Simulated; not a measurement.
## Equation of state of vanadium, bcc

Method: DFT, BLYP, plane waves (420 eV) with PAW, scalar-relativistic. The PAW files were generated under PBE, with cores re-solved for the functional.

The cell is scaled uniformly from the relaxed one, with fractional coordinates and shape fixed. Energies are extrapolated to zero smearing, pressures are those at the given smearing. Magnetic state: spin not included.

| V (Å³/atom) | E − E₀ (meV/atom) | P (GPa) |
| --- | --- | --- |
| 12.201 | 125.3 | 27.51 |
| 12.755 | 51.0 | 16.51 |
| 13.310 | 11.3 | 7.47 |
| 13.864 | 0.0 | 0.05 |
| 14.419 | 12.1 | -6.04 |
| 14.973 | 43.3 | -11.03 |
| 15.528 | 90.1 | -15.10 |

(1) Fit a third-order Birch-Murnaghan equation.

Results:

(1) V₀ = 13.84 Å³/atom, B₀ = 169 GPa, B₀′ = 3.9.

Timing: 7 timed runs behind this (BLYP equation of state) took 4.3 to 7.1 s of wall time each (median 5.1 s), on one thread (processor not recorded). The program was a development build.
